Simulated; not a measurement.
# 96-atom supercell of wurtzite CdO

What do PBEsol, HSE06 and r²SCAN give for the perfect crystal in this cell, and at what cost?

All numbers are computed with an electronic-structure code (PAW, plane waves).

### 1 The system as built

96 atoms (48 Cd, 48 O); a = 10.869 Å, b = 12.551 Å, c = 11.321 Å, α = 90.00°, β = 90.00°, γ = 90.00°.

Steps to follow: (2) PBEsol cell relaxation at the single k point (¼, ¼, ¼), on 1 × NVIDIA GB300 Max-Q with 8 threads of Arm Neoverse-V2; (3) HSE06 single point at the Γ point alone, on 1 × NVIDIA GB300 Max-Q with 8 threads of Arm Neoverse-V2; (4) r²SCAN single point at the Γ point alone, on 1 × NVIDIA GB300 Max-Q with 8 threads of Arm Neoverse-V2.

### 2 PBEsol relaxation of the cell and the positions

in.yaml

```yaml
crystal:
  lattice:
    - [10.869160, 0.000000, 0.000000]
    - [0.000000, 12.550625, 0.000000]
    - [0.000000, 0.000000, 11.320547]
  atoms:
    - { symbol: Cd, position: [0.166667, 0.083333, 0.246547] }
    - { symbol: Cd, position: [0.166667, 0.083333, 0.746547] }
    - { symbol: Cd, position: [0.000000, 0.333333, 0.246547] }
    - { symbol: Cd, position: [0.000000, 0.333333, 0.746547] }
    - { symbol: Cd, position: [0.500000, 0.083333, 0.246547] }
    - { symbol: Cd, position: [0.500000, 0.083333, 0.746547] }
    - { symbol: Cd, position: [0.333333, 0.333333, 0.246547] }
    - { symbol: Cd, position: [0.333333, 0.333333, 0.746547] }
    - { symbol: Cd, position: [0.166667, 0.583333, 0.246547] }
    - { symbol: Cd, position: [0.166667, 0.583333, 0.746547] }
    - { symbol: Cd, position: [0.000000, 0.833333, 0.246547] }
    - { symbol: Cd, position: [0.000000, 0.833333, 0.746547] }
    - { symbol: Cd, position: [0.833333, 0.083333, 0.246547] }
    - { symbol: Cd, position: [0.833333, 0.083333, 0.746547] }
    - { symbol: Cd, position: [0.666667, 0.333333, 0.246547] }
    - { symbol: Cd, position: [0.666667, 0.333333, 0.746547] }
    - { symbol: Cd, position: [0.500000, 0.583333, 0.246547] }
    - { symbol: Cd, position: [0.500000, 0.583333, 0.746547] }
    - { symbol: Cd, position: [0.333333, 0.833333, 0.246547] }
    - { symbol: Cd, position: [0.333333, 0.833333, 0.746547] }
    - { symbol: Cd, position: [0.833333, 0.583333, 0.246547] }
    - { symbol: Cd, position: [0.833333, 0.583333, 0.746547] }
    - { symbol: Cd, position: [0.666667, 0.833333, 0.246547] }
    - { symbol: Cd, position: [0.666667, 0.833333, 0.746547] }
    - { symbol: Cd, position: [0.000000, 0.166667, 0.496547] }
    - { symbol: Cd, position: [0.000000, 0.166667, 0.996547] }
    - { symbol: Cd, position: [0.333333, 0.166667, 0.496547] }
    - { symbol: Cd, position: [0.333333, 0.166667, 0.996547] }
    - { symbol: Cd, position: [0.166667, 0.416667, 0.496547] }
    - { symbol: Cd, position: [0.166667, 0.416667, 0.996547] }
    - { symbol: Cd, position: [0.000000, 0.666667, 0.496547] }
    - { symbol: Cd, position: [0.000000, 0.666667, 0.996547] }
    - { symbol: Cd, position: [0.666667, 0.166667, 0.496547] }
    - { symbol: Cd, position: [0.666667, 0.166667, 0.996547] }
    - { symbol: Cd, position: [0.500000, 0.416667, 0.496547] }
    - { symbol: Cd, position: [0.500000, 0.416667, 0.996547] }
    - { symbol: Cd, position: [0.333333, 0.666667, 0.496547] }
    - { symbol: Cd, position: [0.333333, 0.666667, 0.996547] }
    - { symbol: Cd, position: [0.166667, 0.916667, 0.496547] }
    - { symbol: Cd, position: [0.166667, 0.916667, 0.996547] }
    - { symbol: Cd, position: [0.833333, 0.416667, 0.496547] }
    - { symbol: Cd, position: [0.833333, 0.416667, 0.996547] }
    - { symbol: Cd, position: [0.666667, 0.666667, 0.496547] }
    - { symbol: Cd, position: [0.666667, 0.666667, 0.996547] }
    - { symbol: Cd, position: [0.500000, 0.916667, 0.496547] }
    - { symbol: Cd, position: [0.500000, 0.916667, 0.996547] }
    - { symbol: Cd, position: [0.833333, 0.916667, 0.496547] }
    - { symbol: Cd, position: [0.833333, 0.916667, 0.996547] }
    - { symbol: O, position: [0.000000, 0.166667, 0.191453] }
    - { symbol: O, position: [0.000000, 0.166667, 0.691453] }
    - { symbol: O, position: [0.333333, 0.166667, 0.191453] }
    - { symbol: O, position: [0.333333, 0.166667, 0.691453] }
    - { symbol: O, position: [0.166667, 0.416667, 0.191453] }
    - { symbol: O, position: [0.166667, 0.416667, 0.691453] }
    - { symbol: O, position: [0.000000, 0.666667, 0.191453] }
    - { symbol: O, position: [0.000000, 0.666667, 0.691453] }
    - { symbol: O, position: [0.666667, 0.166667, 0.191453] }
    - { symbol: O, position: [0.666667, 0.166667, 0.691453] }
    - { symbol: O, position: [0.500000, 0.416667, 0.191453] }
    - { symbol: O, position: [0.500000, 0.416667, 0.691453] }
    - { symbol: O, position: [0.333333, 0.666667, 0.191453] }
    - { symbol: O, position: [0.333333, 0.666667, 0.691453] }
    - { symbol: O, position: [0.166667, 0.916667, 0.191453] }
    - { symbol: O, position: [0.166667, 0.916667, 0.691453] }
    - { symbol: O, position: [0.833333, 0.416667, 0.191453] }
    - { symbol: O, position: [0.833333, 0.416667, 0.691453] }
    - { symbol: O, position: [0.666667, 0.666667, 0.191453] }
    - { symbol: O, position: [0.666667, 0.666667, 0.691453] }
    - { symbol: O, position: [0.500000, 0.916667, 0.191453] }
    - { symbol: O, position: [0.500000, 0.916667, 0.691453] }
    - { symbol: O, position: [0.833333, 0.916667, 0.191453] }
    - { symbol: O, position: [0.833333, 0.916667, 0.691453] }
    - { symbol: O, position: [0.166667, 0.083333, 0.441453] }
    - { symbol: O, position: [0.166667, 0.083333, 0.941453] }
    - { symbol: O, position: [0.000000, 0.333333, 0.441453] }
    - { symbol: O, position: [0.000000, 0.333333, 0.941453] }
    - { symbol: O, position: [0.500000, 0.083333, 0.441453] }
    - { symbol: O, position: [0.500000, 0.083333, 0.941453] }
    - { symbol: O, position: [0.333333, 0.333333, 0.441453] }
    - { symbol: O, position: [0.333333, 0.333333, 0.941453] }
    - { symbol: O, position: [0.166667, 0.583333, 0.441453] }
    - { symbol: O, position: [0.166667, 0.583333, 0.941453] }
    - { symbol: O, position: [0.000000, 0.833333, 0.441453] }
    - { symbol: O, position: [0.000000, 0.833333, 0.941453] }
    - { symbol: O, position: [0.833333, 0.083333, 0.441453] }
    - { symbol: O, position: [0.833333, 0.083333, 0.941453] }
    - { symbol: O, position: [0.666667, 0.333333, 0.441453] }
    - { symbol: O, position: [0.666667, 0.333333, 0.941453] }
    - { symbol: O, position: [0.500000, 0.583333, 0.441453] }
    - { symbol: O, position: [0.500000, 0.583333, 0.941453] }
    - { symbol: O, position: [0.333333, 0.833333, 0.441453] }
    - { symbol: O, position: [0.333333, 0.833333, 0.941453] }
    - { symbol: O, position: [0.833333, 0.583333, 0.441453] }
    - { symbol: O, position: [0.833333, 0.583333, 0.941453] }
    - { symbol: O, position: [0.666667, 0.833333, 0.441453] }
    - { symbol: O, position: [0.666667, 0.833333, 0.941453] }
  symmetry: { detect: false }
kpoints:
  mp_grid: { grid: [1, 1, 1], shift: [0.25, 0.25, 0.25] }
hamiltonian:
  xc: pbesol
scf:
  occupations: { method: fermi_dirac, width: 0.01 }
relax:
  f_tol: 0.03
  max_steps: 80
  escape_saddle: false
  adjacent_minimum: "off"
  cell: { fix: [alpha, beta, gamma] }
output:
  forces: true
  eigenvalues: true
  populations: true
```

Launch:

```
$ dft run in.yaml --threads 8 --pin off --max-ram 76000MiB --runs-dir r --events-out ev --progress --plain --backend cuda --devices 0,
```

From the report of the run (the log itself wasn't saved):

```
                           item             value
                    plane waves             30173
                       k points                 1
                          bands               749
                      electrons              1248
SCF iterations of the last step                 6
               free energy (eV)      -419730.2483
        E at zero smearing (eV)      -419730.2483
              Fermi energy (eV)             9.289
           largest force (eV/Å)  0.006 on atom 49
                 pressure (GPa)              0.01
```

It took 12 s on 1 × NVIDIA GB300 Max-Q with 8 threads of Arm Neoverse-V2, shared host; peak host memory 2.3 GiB.

The walk (solves on a freshly chosen basis count as rows, and their energies jump a little):

```
accepted step  energy change (eV)  largest force component (eV/Å)  SCF cycles  pressure (GPa)
            1               0.000                           0.005           9            0.01
            2               0.000                           0.005           6            0.01
```

|  | before | after | change |
| --- | --- | --- | --- |
| a (Å) | 10.869 | 10.869 | +0.00 % |
| b (Å) | 12.551 | 12.551 | +0.00 % |
| c (Å) | 11.321 | 11.321 | +0.00 % |
| volume (Å³/atom) | 16.086 | 16.086 | +0.00 % |

Bonds in the relaxed cell, counted within a distance cut:

```
pair  count  mean (Å)  spread (Å)  least   most
Cd–O    192     2.189       0.010  2.183  2.206
```

At the single k point (¼, ¼, ¼) the filled levels end at 8.848 eV and the empty ones begin at 9.729 eV, a spacing of 0.88 eV.

### 3 HSE06 on the final geometry

in.yaml, as its differences from that of step 2:

```diff
@@ -102,15 +102,8 @@
     - { symbol: O, position: [0.666667, 0.833333, 0.941453] }
-  symmetry: { detect: false }
 kpoints:
-  mp_grid: { grid: [1, 1, 1], shift: [0.25, 0.25, 0.25] }
+  mp_grid: { grid: [1, 1, 1] }
 hamiltonian:
-  xc: pbesol
+  xc: hse06
 scf:
   occupations: { method: fermi_dirac, width: 0.01 }
-relax:
-  f_tol: 0.03
-  max_steps: 80
-  escape_saddle: false
-  adjacent_minimum: "off"
-  cell: { fix: [alpha, beta, gamma] }
 output:
@@ -119 +112,2 @@
   populations: true
+  eigenstates: { kpoints: [[0, 0, 0]], e_range: [-6.0, 6.0], localisation: true }
```

Launch:

```
$ dft run in.yaml --threads 8 --pin off --max-ram 76000MiB --runs-dir r --events-out ev --progress --plain --backend cuda --devices 0,
```

The log of this run was not kept. Its report gave:

```
                   item            value
            plane waves            30173
               k points                1
                  bands              749
              electrons             1248
         SCF iterations               30
   outer exchange loops                3
       free energy (eV)     -423591.5445
E at zero smearing (eV)     -423591.5445
      Fermi energy (eV)            8.708
   largest force (eV/Å)  0.012 on atom 1
```

Run time: 2.7 min. Hardware: 1 × NVIDIA GB300 Max-Q with 8 threads of Arm Neoverse-V2, shared host; peak host memory 6.6 GiB.

The semilocal start had a very small gap; under exact exchange a lower state may exist.

Top filled level 8.141 eV, lowest empty level 9.272 eV: 1.13 eV apart at the Γ point alone.

Frontier states and how far they spread:

```
level (eV)  spin  filling  atoms sharing it  main element  its share  largest atom
     -0.36  both     2.00              36.0             O       0.80             –
     -0.36  both     2.00              36.0             O       0.80             –
     -0.35  both     2.00              36.5             O       0.80             –
     -0.35  both     2.00              36.5             O       0.80             –
     -0.16  both     2.00              66.8             O       0.83             –
     -0.01  both     2.00              70.8             O       0.80             –
      0.00  both     2.00              70.8             O       0.80             –
      1.13  both     0.00              93.9            Cd       0.57             –
```

Forces by HSE06 reach 0.01 eV/Å at most on these atoms (on Cd1).

### 4 Single point with r²SCAN

in.yaml, as its differences from that of step 3:

```diff
@@ -105,3 +105,3 @@
 hamiltonian:
-  xc: hse06
+  xc: r2scan
 scf:
```

Launch:

```
$ dft run in.yaml --threads 8 --pin off --max-ram 76000MiB --runs-dir r --events-out ev --progress --plain --backend cuda --devices 0,
```

Only the run's report was kept, not its log:

```
                   item            value
            plane waves            39203
               k points                1
                  bands              749
              electrons             1248
         SCF iterations                8
       free energy (eV)     -424151.6480
E at zero smearing (eV)     -424151.6479
      Fermi energy (eV)            8.879
   largest force (eV/Å)  0.019 on atom 1
```

Wall time 14 s (1 × NVIDIA GB300 Max-Q with 8 threads of Arm Neoverse-V2, shared host); peak host memory 4.2 GiB.

Spacing of the frontier levels at the Γ point alone: 0.15 eV (8.803 to 8.949 eV).

The states next to the gap (eigenstates.tsv), from the top filled level:

```
level (eV)  spin  filling  atoms sharing it  main element  its share  largest atom
     -0.33  both     2.00              36.7             O       0.79             –
     -0.33  both     2.00              36.7             O       0.79             –
     -0.33  both     2.00              36.7             O       0.79             –
     -0.33  both     2.00              36.7             O       0.79             –
     -0.16  both     2.00              69.5             O       0.81             –
      0.00  both     2.00              72.2             O       0.79             –
      0.00  both     2.00              72.2             O       0.79             –
      0.15  both     0.00              94.2            Cd       0.57             –
```

Forces by r²SCAN reach 0.02 eV/Å at most on these atoms (on Cd1).

### 5 What came out

| level | time | k points | top filled to lowest empty (eV) | energy (eV/atom) | pressure (GPa) |
| --- | --- | --- | --- | --- | --- |
| PBEsol, relaxation | 12 s (GPU) | (¼, ¼, ¼) | 0.88 | -4372.1901 | 0.01 |
| HSE06 | 2.7 min (GPU) | Γ | 1.13 | -4412.4119 | - |
| r²SCAN | 14 s (GPU) | Γ | 0.15 | -4418.2463 | - |

| quantity | value |
| --- | --- |
| relaxation | 2 recorded steps, 0.00 eV gained |
| largest shift | 0.00 Å |
| relaxed cell | a = 10.869 Å, b = 12.551 Å, c = 11.321 Å, α = 90.00°, β = 90.00°, γ = 90.00° |

**What this shows.** The atoms kept their fractional positions, and energy and volume hardly changed. At the same k points, r²SCAN gives a spacing 0.98 eV smaller than the 1.13 eV of HSE06. Rows on different k points differ by sampling as well as by level. Exact exchange costs time: HSE06 ran about 11 times as long as r²SCAN on the same kind of device. With one k point the spacing samples only the states that fold onto it, so it can exceed the gap over the zone.
